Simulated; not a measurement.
## Fe3Co under compression: one row to predict

It was reached by relaxing an invented guess, and it needn't be the stable form of this composition.

All numbers below come from an electronic-structure code, DFT PBE, scalar-relativistic, plane waves, PAW. Plane waves to 420 eV, a 20×20×6 mesh through Γ for the 4-atom cell and 0.10 eV Gaussian smearing; collinear spin.

```yaml
crystal:
  lattice:
    - [1.41957, -2.01604, 0.00000]
    - [1.41957, 2.01604, 0.00000]
    - [0.00000, 0.00000, 8.05829]
  atoms:
    - { symbol: Fe, position: [0.50000, 0.50000, 0.75191] }
    - { symbol: Fe, position: [0.00000, 0.00000, 0.50000] }
    - { symbol: Fe, position: [0.50000, 0.50000, 0.24809] }
    - { symbol: Co, position: [0.00000, 0.00000, 0.00000] }
```

The cell was set to several volumes, with shape and atoms relaxed at each where symmetry leaves them free. Pressure is positive in compression, and energies count from the lowest row. No row has a gap on its mesh.

| row | V (Å³/atom) | P (GPa) | ΔE (meV/atom) | largest moment (μB) |
| --- | --- | --- | --- | --- |
| 1 | 10.147 | 30.13 | 116.7 | 2.25 |
| 2 | 10.493 | 20.62 | 61.8 | 2.34 |
| 3 | 10.839 | ? | ? | ? |
| 4 | 11.185 | 5.81 | 6.3 | 2.49 |
| 5 | 11.531 | -0.02 | 0.0 | 2.55 |
| 6 | 11.877 | -5.02 | 5.5 | 2.60 |
| 7 | 12.223 | -9.31 | 21.0 | 2.64 |
| 8 | 12.684 | -14.14 | 54.9 | 2.68 |

Question: Find B = −V·ΔP/ΔV from rows 4 and 6 and from rows 1 and 2, and from the two its slope B′ and its value B0 at zero pressure.

Answer: Rows 4 and 6 give −(11.185 + 11.877)/2 × (-5.02 − (5.81))/(11.877 − 11.185) = 180.5 GPa at a mean pressure of 0.40 GPa. Rows 1 and 2 give −(10.147 + 10.493)/2 × (20.62 − (30.13))/(10.493 − 10.147) = 283.7 GPa at a mean pressure of 25.38 GPa. So B′ = (283.7 − 180.5)/(25.38 − (0.40)) = 4.13 and B0 = 180.5 − 4.13 × (0.40) = 178.8 GPa. A third-order Birch–Murnaghan fit to all the energies gives B0 = 180.2 GPa and B′ = 4.2.

Question: Estimate the pressure and energy of row 3.

Answer: From row 5, V0 = 11.531 × (1 + (-0.02)/178.8) = 11.530 Å³/atom. Murnaghan's form P = (B0/B′)·[(V0/V)^B′ − 1] gives (178.8/4.13) × [(11.530/10.839)^4.13 − 1] = 12.59 GPa; the computed pressure is 12.58 GPa, so the estimate is off by +0.01 GPa. The work of compression from row 4, with the mean of the two pressures, gives ΔE = 6.3 + (12.59 + 5.81)/2 × (11.185 − 10.839)/160.2 × 1000 = 26.2 meV/atom (1 eV/Å³ = 160.2 GPa); the computed value is 26.1 meV/atom. Its largest moment is 2.42 μB.

The magnetic state reached may not be the lowest. All volumes keep the k mesh of the relaxed cell. The moments change along the series, which bends the curve. A later test with randomly moved atoms came back to the same energy, though modes that don't fit the test's cell weren't probed.

Wall times with 4 atoms in the input, where recorded: PBE fixed-volume relaxation (7 runs), 66 to 77 s each; PBE cell relaxation, 77 s. They ran on 4 threads of Intel Xeon 6975P-C (Granite Rapids). Launch command: `dft run input.yaml --threads 4 --pin off --max-ram 8192MiB --backend cpu --events-out ev --progress --plain --runs-dir out`. Each time covers all that its run computed. The hosts were shared with other jobs. The program was a development build.
